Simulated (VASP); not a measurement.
# Si8H3 in VASP: settings compared, part 3 of 3

VASP 6.6.1.

**6. Single point, PBE+D3**

INCAR reads:

```
SYSTEM = Si8H3
PREC     = Accurate       ! precision mode
ENCUT    = 400            ! plane-wave cutoff, eV
EDIFF    = 1E-6           ! SCF threshold, eV
ISMEAR   = 0              ! smearing method
SIGMA    = 0.05           ! smearing width, eV
LREAL    = Auto         
LASPH    = .TRUE.         ! aspherical terms in the spheres
NELM     = 60             ! most SCF steps
ALGO     = Normal         ! electronic algorithm
ISIF     = 2              ! what is computed and relaxed
LWAVE    = .FALSE.        ! write WAVECAR
LCHARG   = .FALSE.        ! write CHGCAR
GGA      = PE             ! functional
IVDW     = 11             ! dispersion correction
NBANDS   = 144            ! bands
ISYM     = 0            
NCORE    = 4
```

KPOINTS reads:

```
regular mesh
0
G
  1 1 1
  0 0 0
```

POSCAR is that of step 5.

Potentials or basis: VASP PAW PBE potentials, release 64 (Si, H).

Run with:

```sh
> cat potpaw_PBE.64/Si/POTCAR potpaw_PBE.64/H/POTCAR > POTCAR
> mpirun -np 8 vasp_gam > vasp.out
```

OUTCAR:

```text
SYSTEM = Si8H3
   PREC = Accurate
   ENCUT = 400
   EDIFF = 1E-6
   ISMEAR = 0
   LREAL = Auto
   LASPH = .TRUE.
   NELM = 60
   ISIF = 2
   GGA = PE
   IVDW = 11
   ISYM = 0
 IVDW          = 11

 ion  position               nearest neighbor table
   1  0.696  0.301  0.407-   8 2.29  15 2.31   9 2.32  20 3.09  24 3.14
   2  0.817  0.681  0.410-  10 2.34  16 2.34   5 2.34  24 3.09
   3  0.060  0.944  0.409-  10 2.29  11 2.30   6 2.38  19 3.11
   4  0.305  0.195  0.431-  66 1.51  11 2.37  12 2.37   7 2.45
   5  0.965  0.538  0.440-   2 2.34   9 2.38  13 2.38
   6  0.211  0.790  0.425-  65 1.50  14 2.35  13 2.35   3 2.38
   7  0.460  0.034  0.445-  15 2.38  14 2.38   4 2.45
   8  0.549  0.448  0.423-   1 2.29  16 2.31  12 2.33
   9  0.879  0.390  0.377-   1 2.32  24 2.36  17 2.36   5 2.38
  10  0.877  0.872  0.374-   3 2.29   2 2.34  23 2.35  18 2.42
  11  0.137  0.127  0.375-   3 2.30  17 2.35   4 2.37  19 2.37
  12  0.378  0.366  0.377-   8 2.33  20 2.34  21 2.37   4 2.37
  13  0.114  0.626  0.377-  18 2.34   6 2.35  21 2.36   5 2.38
  14  0.374  0.890  0.378-  19 2.34   6 2.35  22 2.37   7 2.38
  15  0.605  0.118  0.379-   1 2.31  23 2.37  20 2.37   7 2.38
  16  0.625  0.618  0.376-   8 2.31   2 2.34  22 2.36  24 2.38
  17  0.000  0.252  0.323-  11 2.35   9 2.36  29 2.36  25 2.38
  18  0.005  0.748  0.312-  27 2.32  26 2.33  13 2.34  10 2.42
  19  0.252  0.998  0.313-  27 2.32  28 2.33  14 2.34  11 2.37   3 3.11
  20  0.499  0.250  0.315-  32 2.33  12 2.34  28 2.34  15 2.37   1 3.09
  21  0.249  0.499  0.325-  13 2.36  12 2.37  29 2.38  30 2.38
  22  0.497  0.754  0.324-  16 2.36  14 2.37  31 2.37  30 2.38
  23  0.744  0.003  0.322-  10 2.35  31 2.36  15 2.37  25 2.37
  24  0.751  0.500  0.313-  32 2.33  26 2.33   9 2.36  16 2.38   2 3.09   1 3.14
  25  0.873  0.127  0.264-  23 2.37  17 2.38  33 2.38  35 2.38
  26  0.876  0.625  0.257-  18 2.33  37 2.33  34 2.33  24 2.33
  27  0.126  0.877  0.257-  18 2.32  19 2.32  35 2.33  38 2.33
  28  0.375  0.125  0.257-  19 2.33  36 2.33  39 2.33  20 2.34
  29  0.126  0.375  0.263-  17 2.36  36 2.37  37 2.37  21 2.38
  30  0.374  0.626  0.265-  22 2.38  38 2.38  40 2.38  21 2.38
[... 22 lines left out ...]
  53  0.202  0.048  0.107-  43 1.49
  54  0.048  0.202  0.107-  43 1.49
[... 10 lines left out ...]
  65  0.228  0.771  0.488-   6 1.50
  66  0.255  0.237  0.487-   4 1.51

IMPORTANT INFORMATION: All symmetrisations will be switched off!
NOSYMM: (Re-)initialisation of all symmetry stuff for point group C_1.

----------------------------------------------------------------------------------------

                                     Primitive cell

  volume of cell :    2764.0655

  direct lattice vectors                    reciprocal lattice vectors
     7.680593857  7.680593857  0.000000000     0.065099133  0.065099133  0.000000000
    -7.680593857  7.680593857  0.000000000    -0.065099133  0.065099133  0.000000000
     0.000000000  0.000000000 23.427650000     0.000000000  0.000000000  0.042684606

  length of vectors
    10.862000000 10.862000000 23.427650000     0.092064077  0.092064077  0.042684606

  position of ions in fractional coordinates (direct lattice)
     0.695745464  0.301197253  0.407151013
     0.817230339  0.680847134  0.410123071
     0.059721629  0.944376349  0.408559339
     0.305294298  0.194618354  0.430653668
     0.965157945  0.537843189  0.439830947
     0.211063358  0.790097702  0.425196963
[... 58 lines left out ...]
     0.228393735  0.771082045  0.488063893
     0.255153506  0.236926461  0.487251818

  ion indices of the primitive-cell ions
   primitive index   ion index
                 1           1
                 2           2
                 3           3
                 4           4
[... 93 lines left out ...]
   number of dos      NEDOS =    301   number of ions     NIONS =     66
   total plane-waves  NPLWV = 829440
   dimension x,y,z NGX =    72 NGY =   72 NGZ =  160
   dimension x,y,z NGXF=   144 NGYF=  144 NGZF=  320
   ions per type =              48  18
   NGX,Y,Z   is equivalent  to a cutoff of  11.02, 11.02, 11.35 a.u.
   NGXF,Y,Z  is equivalent  to a cutoff of  22.04, 22.04, 22.71 a.u.
 SYSTEM =  Si8H3
   PREC   = accura    normal or accurate (medium, high low for compatibility)
   ISTART =      0    job   : 0-new  1-cont  2-samecut
   ICHARG =      2    charge: 1-file 2-atom 10-const
   ISPIN  =      1    spin polarized calculation?
   LNONCOLLINEAR =      F non collinear calculations
   LSORBIT =      F    spin-orbit coupling
   LASPH  =      T    aspherical Exc in radial PAW
   ENCUT  =  400.0 eV  29.40 Ry    5.42 a.u.  17.71 17.71 38.20*2*pi/ulx,y,z
   NELM   =     60;   NELMIN=  2; NELMDL= -5     # of ELM steps
   EDIFF  = 0.1E-05   stopping-criterion for ELM
   LREAL  =      T    real-space projection
   EDIFFG = 0.1E-04   stopping-criterion for IOM
   NSW    =      0    number of steps for IOM
   IBRION =     -1    ionic relax: 0-MD 1-quasi-New 2-CG
   NFREE  =      0    steps in history (QN), initial steepest desc. (CG)
   ISIF   =      2    stress and relaxation
   ISYM   =      0    0-nonsym 1-usesym 2-fastsym
   POTIM  = 0.5000    time-step for ionic-motion
   TEBEG  =    0.0;   TEEND  =   0.0 temperature during run
   PSTRESS=    0.0 pullay stress
   NELECT =     210.0000    total number of electrons
   NUPDOWN=      -1.0000    fix difference up-down
   EMIN   =  10.00;   EMAX   =-10.00  energy-range for DOS
   EFERMI =   0.00;   METHOD = LEGACY
   ISMEAR =     0;   SIGMA  =   0.05  broadening in eV -4-tet -1-fermi 0-gaus
   EFERMI_NEDOS =   21; number of points for ismear=-14 and -15
   IALGO  =     38    algorithm
   IMIX   =      4    mixing-type and parameters
     AMIX     =   0.40;   BMIX     =  1.00
     AMIX_MAG =   1.60;   BMIX_MAG =  1.00
  volume/ion in A,a.u.               =      41.88       282.62
  Fermi-wavevector in a.u.,A,eV,Ry     =   0.693370  1.310280  6.541167  0.480762
  Thomas-Fermi vector in A             =   1.775565
   LORBIT       =      0    0 simple, 1 ext, 2 COOP (PROOUT), +10 PAW based schemes
   GGA     = PE    functional components
   LHFCALC =     F    Hartree Fock is set to
   AEXX    =    0.0000 exact exchange contribution
   IVDW    =    11    specifies the selected vdW correction
   LEPSILON=     F    determine dielectric tensor
   LRPA    =     F    only Hartree local field effects (RPA)
 non-spin polarized calculation
 Gauss-broadening in eV      SIGMA  =   0.05
  energy-cutoff  :      400.00
  volume of cell :     2764.07
 maximum number of plane-waves:     25105
 NGX is ok and might be reduce to    70
   NGX = 35   NGY = 35   NGZ = 77

 number of electron     209.9999964 magnetization

 Free energy of the ion-electron system (eV)
  ---------------------------------------------------
  ext. energy  EPLUGINS =         0.00000000
  ---------------------------------------------------
  free energy    TOTEN  =      -307.90746584 eV

  energy without entropy =     -307.90746584  energy(sigma->0) =     -307.90746584

 E-fermi :  -0.8424     XC(G=0):  -4.1070

 val. band max:       -1.0744504255   @ k =   0.0000   0.0000   0.0000
 cond. band min:      -0.5886497994   @ k =   0.0000   0.0000   0.0000
 fundamental gap:      0.4858006261
 Fermi energy:        -0.8423950263

 k-point     1 :       0.0000    0.0000    0.0000
  band No.  band energies     occupation
      1     -12.7322      2.00000
      2     -11.9215      2.00000
      3     -11.8843      2.00000
      4     -11.7339      2.00000
      5     -11.4526      2.00000
      6     -11.4179      2.00000
[... 109 lines left out ...]
    116       0.9631      0.00000
    117       0.9847      0.00000
 [bands above 117 left out]

------------------------ aborting loop because EDIFF is reached ----------------------------------------

 Edisp (eV)   -5.46802

 E8    (eV) :    -3.1085

  FORCE on cell =-STRESS in cart. coord.  units (eV):
  Direction    XX          YY          ZZ          XY          YZ          ZX
  --------------------------------------------------------------------------------------
  -------------------------------------------------------------------------------------
  Total      26.28293    16.31571     4.26779    -0.04697    -0.06409     0.54880
  in kB      15.23477     9.45732     2.47380    -0.02723    -0.03715     0.31811
  external pressure =        9.06 kB  Pullay stress =        0.00 kB

 VOLUME and BASIS-vectors are now :
 -----------------------------------------------------------------------------
  energy-cutoff  :      400.00
  volume of cell :     2764.07
      direct lattice vectors                 reciprocal lattice vectors
     7.680593857  7.680593857  0.000000000     0.065099133  0.065099133  0.000000000
    -7.680593857  7.680593857  0.000000000    -0.065099133  0.065099133  0.000000000
     0.000000000  0.000000000 23.427650000     0.000000000  0.000000000  0.042684606

 POSITION                                       TOTAL-FORCE (eV/Angst)
 -----------------------------------------------------------------------------------
      3.03036      7.65711      9.53859        -0.053459     -0.016681     -0.039971
      1.04750     11.50612      9.60822         0.080331     -0.000566     -0.046708
     -6.79467      7.71207      9.57159         0.051028      0.026907     -0.019453
      0.85006      3.83963     10.08920        -0.007270     -0.012821      0.067288
      3.28203     11.54394     10.30421        -0.001027     -0.008347      0.070766
     -4.44733      7.68951      9.96137        -0.022030      0.000554      0.062023
[... 58 lines left out ...]
     -4.16817      7.67657     11.43419         0.013267     -0.000337      0.027684
      0.13999      3.77947     11.41517         0.002691      0.001072     -0.004145
 -----------------------------------------------------------------------------------
    total drift:                               -0.008804      0.000431     -0.028028

  FREE ENERGIE OF THE ION-ELECTRON SYSTEM (eV)
  ---------------------------------------------------
  free  energy   TOTEN  =      -313.3754863874 eV

  energy  without entropy=     -313.3754863874  energy(sigma->0) =     -313.37548639
```

Wall time 75 s (8 MPI ranks of Intel Xeon 6975P-C (Granite Rapids), shared host); peak memory 0.35 GiB.

What came out:

```yaml
Free_energy: -313.3755 eV
Largest_force: 0.372 eV/Å
Band_gap_on_the_k_mesh: 0.49 eV, direct
Dispersion_energy_per_atom: -0.083 eV
```

Forces on the atoms (eV/Å):
```
Si  -0.053 -0.017 -0.040
Si   0.080 -0.001 -0.047
Si   0.051  0.027 -0.019
Si  -0.007 -0.013  0.067
Si  -0.001 -0.008  0.071
Si  -0.022  0.001  0.062
Si   0.037  0.004  0.097
Si   0.008 -0.005  0.048
Si  -0.005 -0.002  0.086
Si  -0.001 -0.020  0.080
Si  -0.002 -0.034  0.071
Si  -0.015  0.007  0.071
Si  -0.004 -0.014  0.074
Si   0.016  0.003  0.068
Si   0.008  0.020  0.071
Si  -0.011  0.029  0.076
Si  -0.001  0.003  0.027
Si  -0.041  0.002  0.090
Si  -0.027 -0.034  0.052
Si   0.020  0.048  0.055
Si   0.006  0.001  0.018
Si   0.010 -0.002  0.021
Si   0.013 -0.001  0.028
Si  -0.006  0.001  0.110
Si   0.001 -0.005 -0.012
Si  -0.003  0.006 -0.028
Si  -0.012  0.002 -0.022
Si   0.002 -0.001 -0.024
Si   0.000  0.007 -0.007
Si   0.010 -0.003 -0.006
Si  -0.002  0.006 -0.005
Si  -0.005 -0.011 -0.034
Si   0.001  0.002 -0.032
Si   0.008  0.001 -0.049
Si  -0.003  0.001 -0.041
Si   0.002  0.000 -0.049
Si   0.010 -0.003 -0.052
Si   0.003 -0.002 -0.048
Si   0.003  0.004 -0.045
Si  -0.005 -0.004 -0.043
Si   0.210 -0.009 -0.112
Si  -0.288  0.010 -0.142
Si  -0.301  0.016 -0.123
Si  -0.270  0.036 -0.123
Si   0.272  0.053 -0.207
Si   0.295 -0.048 -0.222
Si   0.223 -0.005 -0.124
Si  -0.249 -0.054 -0.092
H   -0.272 -0.024 -0.003
H    0.261  0.010  0.055
H   -0.254  0.023  0.076
H    0.269 -0.002 -0.016
H   -0.256 -0.030  0.074
H    0.279  0.007 -0.021
H   -0.257  0.028  0.064
H    0.301 -0.017 -0.015
H   -0.301  0.024 -0.019
H    0.263  0.004  0.055
H   -0.296 -0.017 -0.029
H    0.264 -0.009  0.056
H   -0.267  0.019 -0.016
H    0.261 -0.008  0.056
H   -0.255 -0.023  0.070
H    0.287  0.018 -0.003
H    0.013  0.000  0.028
H    0.003  0.001 -0.004
```

**7. Overview**

```tsv
level	potentials or basis	gap on the mesh (eV)	largest force (eV/Å)
optB86b-vdW	VASP PAW PBE potentials, release 64 (Si, H)	0.48	0.37
rev-vdW-DF2	VASP PAW PBE potentials, release 64 (Si, H)	0.48	0.38
LDA	VASP PAW LDA potentials, release 64 (Si, H)	0.46	0.36
PBEsol	VASP PAW PBE potentials, release 64 (Si, H)	0.46	0.31
PBE+D3	VASP PAW PBE potentials, release 64 (Si, H)	0.49	0.37
```

Alike in all rows: task single point; no spin polarisation; cell as given; k mesh 1 × 1 × 1; cutoff (eV) 400; smearing gaussian 0.05 eV.

Caveats: the PAW data sets were made with another functional, which shifts forces and pressure a little (some runs).

Total energies depend on the potentials used, so only differences within one code and one set of settings carry meaning.
